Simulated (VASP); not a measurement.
## A VASP 6.6.1 single-point calculation on InSb

INCAR

```
GGA = PE
ENCUT = 520
SIGMA = 0.02
NSW = 0
ISMEAR = -1
LASPH = .TRUE.
PREC = Accurate
LWAVE = .FALSE.
NBANDS = 16
ISIF = 2
IBRION = -1
LCHARG = .FALSE.
NELM = 88
LREAL = .FALSE.
EDIFF = 1E-7
```

KPOINTS

```
KPOINTS created by Atomic Simulation Environment
0
Gamma
6 6 6
0 0 0
```

POSCAR

```
In Sb
 1.0000000000000000
     3.1920590000000000   -0.0874540000000000    3.1920590000000000
    -0.0874540000000000    3.1920590000000000    3.1920590000000000
     3.1920590000000000    3.1920590000000000   -0.0874540000000000
 In  Sb
   1   1
Cartesian
 -0.0161570710444250 -0.0161570710444250 -0.0161570710444250
  1.5903230710444254  1.5903230710444254  1.5903230710444252
```

The recommended PBE PAW datasets give the neutral cell 18 valence electrons.

Command

```
mpirun -np 1 vasp_std
```

Question: How does this run end, and what does it give?

Answer: VASP stopped before the first electronic step.

Standard output (part)

```
|     EEEEEEE  RRRRRR   RRRRRR   OOOOOOO  RRRRRR      ###     ###     ###     |
|     E        R     R  R     R  O     O  R     R     ###     ###     ###     |
|     E        R     R  R     R  O     O  R     R     ###     ###     ###     |
|     EEEEE    RRRRRR   RRRRRR   O     O  RRRRRR       #       #       #      |
|     E        R    R   R    R   O     O  R    R      ###     ###     ###     |
|     EEEEEEE  R     R  R     R  OOOOOOO  R     R     ###     ###     ###     |
|     ERROR: the triple product of the basis vectors is negative exchange     |
|     two basis vectors                                                       |
|       ---->  I REFUSE TO CONTINUE WITH THIS SICK JOB ... BYE!!! <----       |
```

The fault: left-handed cell vectors.

Run time: the VASP run behind this (2 atoms in its input) lasted 0.8 s of wall time on one MPI rank of Intel Xeon Platinum 8488C. The host was shared, so the time is rough.
